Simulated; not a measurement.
Theory: DFT PBE, scalar-relativistic, plane waves, PAW. All cells share a 420 eV cutoff and Γ-centred k meshes spaced at most about 0.3 Å⁻¹ (about 0.25 or finer for metals, 2π included). No spin polarisation.

Each guess is relaxed in cell and atoms at zero pressure, on a coarse mesh first where it starts far from rest and then on a converged one. The steps can't lower the symmetry of the start, but it can rise. Energies are static (0 K, no zero-point motion).

Two unrelaxed guesses for Be₃ZnTe₄:

A.

```
Be Zn Te
1.0
     3.95261    0.00000    0.00000
     0.00000    3.95261    0.00000
     0.00000    0.00000   11.17966
Be Zn Te
3 1 4
Cartesian
  0.0000 0.0000 0.0000
  1.9763 1.9763 2.7949
  1.9763 1.9763 8.3847
  0.0000 0.0000 5.5898
  1.9763 0.0000 1.3975
  0.0000 1.9763 4.1924
  1.9763 0.0000 6.9873
  0.0000 1.9763 9.7822
```

B.

```
Be Zn Te
1.0
    -2.79492    2.79492    5.58983
     2.79492   -2.79492    5.58983
     2.79492    2.79492   -5.58983
Be Zn Te
3 1 4
Direct
  0.50000 0.50000 0.00000
  0.75000 0.25000 0.50000
  0.25000 0.75000 0.50000
  0.00000 0.00000 0.00000
  0.75000 0.75000 0.00000
  0.25000 0.25000 0.00000
  0.50000 0.00000 0.50000
  0.00000 0.50000 0.50000
```

Question: Which guess leads to the lower structure, and by how much?

Answer: A ends lower, by 0.46 eV/atom. A: P-4m2 at 21.8 Å³/atom → P-4m2 at 24.3 Å³/atom; B: I4/mmm at 21.8 Å³/atom → I4/mmm at 20.6 Å³/atom. Counting Te atoms around Be and Zn (those within 1.25 times the shortest such distance or 1.15 times the sum of covalent radii), the end of A has Be 4, Zn 4 and the end of B has Be 6, Zn 6. End of A. Conventional cell: a = 4.085 Å, c = 11.657 Å. Be on a site of symmetry -4m2 has 4 Te at 2.47 Å; Zn is surrounded by 4 Te at 2.63 Å; Te on its first site has 4 Be at 2.47–2.48 Å; 2 more sites not described. End of B. Conventional cell: a = 5.493 Å, c = 10.917 Å. Be on a site of symmetry 4/mmm has 2 Te at 2.56 Å and 4 Te at 2.75 Å; around Zn lie 6 Te at 2.75–2.90 Å; around Te on a site of symmetry 4mm lie 1 Be at 2.56 Å, 4 Be at 2.75 Å and 1 Zn at 2.90 Å; 2 more sites not described.

Ends held by symmetry can be saddle points. Neither end is the lowest form computed: that has Be and Zn ordered on zinc blende sites, space group I-42m (No. 121) and lies 5 meV/atom below the better end. These runs have no spin–orbit coupling, which can matter for Te. Some candidate types were left out of the draw beforehand, so a known form may be missing.
